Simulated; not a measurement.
**Relaxing NbTe2**

Level of theory: DFT PBE, scalar-relativistic, plane waves, PAW. Cutoff 420 eV, Γ-centred k mesh, Gaussian smearing, no spin polarisation in the final step.

NbTe2 was placed on the AlB2 structure type (P6/mmm, No. 191), with Nb in place of Al, Te in place of B, at a guessed volume.

```
Nb Te
1.0
     4.46183    0.00000    0.00000
    -2.23092    3.86406    0.00000
     0.00000    0.00000    4.81759
Nb Te
1 2
Cartesian
  0.0000 0.0000 0.0000
  0.0000 2.5760 2.4088
  2.2309 1.2880 2.4088
```

Cell and atoms relax at zero pressure; the relaxation can't lower the symmetry of the start. After a coarse first stage the cell is made exact in the group found at 0.06 Å.

Formation energies are uncorrected and refer to the elements' standard structures at the same level.

Task: Describe the relaxed structure.

Result: It keeps P6/mmm (No. 191), but not the shape of the type it started on. Conventional cell: a = 5.265 Å, c = 3.056 Å. Nb has 2 Nb at 3.06 Å and 12 Te at 3.40 Å; Te is coordinated by 5 Te at 3.04–3.06 Å and 6 Nb at 3.40 Å.

```cif
data_structure
_symmetry_space_group_name_H-M 'P6/mmm'
_symmetry_Int_Tables_number 191
_cell_length_a 5.2650
_cell_length_b 5.2650
_cell_length_c 3.0559
_cell_angle_alpha 90.000
_cell_angle_beta 90.000
_cell_angle_gamma 120.000
_cell_volume 73.36
loop_
_atom_site_label
_atom_site_type_symbol
_atom_site_symmetry_multiplicity
_atom_site_Wyckoff_symbol
_atom_site_fract_x
_atom_site_fract_y
_atom_site_fract_z
_atom_site_occupancy
Nb1 Nb 1 a 0.00000 0.00000 0.00000 1
Te1 Te 2 d 0.33333 0.66667 0.50000 1
```

Task: What are its volume, energy, density and gap?

Result: The volume per atom is 24.45 Å³. The density is 7.88 g/cm³ and the energy over the elements is 0.78 eV/atom. The gap on the 12×12×16 mesh is 0 eV (a metal).

The final run used a 12×12×16 mesh on its 3-atom cell and 0.10 eV smearing. For metals, differences of a few meV/atom aren't resolved. Spin–orbit coupling is left out. A structure relaxed within its symmetry needn't be a true minimum.

Cost: 4 runs of about 2.5 core-minutes in all, on Arm Neoverse V2 (shared hosts).